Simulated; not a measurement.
## Equation of state of strontium, fcc

Computed with an electronic-structure code, DFT, r2SCAN, plane waves (500 eV) with PAW, scalar-relativistic. The PAW files were generated under PBE, with cores re-solved for the functional.

The cell is scaled uniformly from the relaxed one, with fractional coordinates and shape fixed. Energies are extrapolated to zero smearing, pressures are those at the given smearing. Magnetic state: spin not included.

| V (Å³/atom) | E − E₀ (meV/atom) | P (GPa) |
| --- | --- | --- |
| 50.040 | 34.3 | 1.85 |
| 52.314 | 14.2 | 1.13 |
| 54.589 | 3.2 | 0.52 |
| 56.863 | 0.0 | 0.00 |
| 59.138 | 3.5 | -0.44 |
| 61.412 | 12.8 | -0.82 |
| 63.687 | 26.9 | -1.14 |

Q: Fit a third-order Birch-Murnaghan equation.

A: V₀ = 56.75 Å³/atom, B₀ = 11.8 GPa, B₀′ = 2.8.

Cost: 7 timed runs behind this (r2SCAN equation of state) took 8.2 to 14 s of wall time each (median 11 s), on one thread (processor not recorded). The program was a development build.
